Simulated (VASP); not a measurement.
Runs of VASP 6.6.1 on Ni5C2. The cell holds a slab with vacuum, 7 atoms: a = 2.492 Å, b = 2.492 Å, c = 29.136 Å, α = 90.00°, β = 90.00°, γ = 120.00°. The cell was built by a generator and needn't be a form met in nature.

| level | gap on the mesh (eV) | moment (μB) | largest force (eV/Å) |
| --- | --- | --- | --- |
| rev-vdW-DF2 | none | (b) | 0.31 |
| optB88-vdW | none | 3.24 | 0.20 |
| vdW-DF2 | none | 3.15 | 0.33 |
| optB86b-vdW | none | 3.31 | 0.33 |
| vdW-DF | none | 3.28 | (a) |

Alike in all rows: task single point; potentials or basis VASP PAW PBE potentials, release 64 (Ni, C); spin collinear, ferromagnetic start; cell as given; k mesh 12 × 12 × 1; cutoff (eV) 520; smearing fermi-dirac 0.05 eV.

Q: Fill in the values left out.

A: (a) 0.13; (b) 3.30.

Caveats: the PAW data sets were made with another functional, which shifts forces and pressure a little.

A gap of «none» marks a metal or a gap under the smearing width.

Cost: 5 timed runs behind this (inputs of 7 atoms) needed 17 to 24 min of wall time each (median 18 min), on one MPI rank of Intel Xeon 6975P-C (Granite Rapids). The hosts were shared with other jobs, which can slow a run.
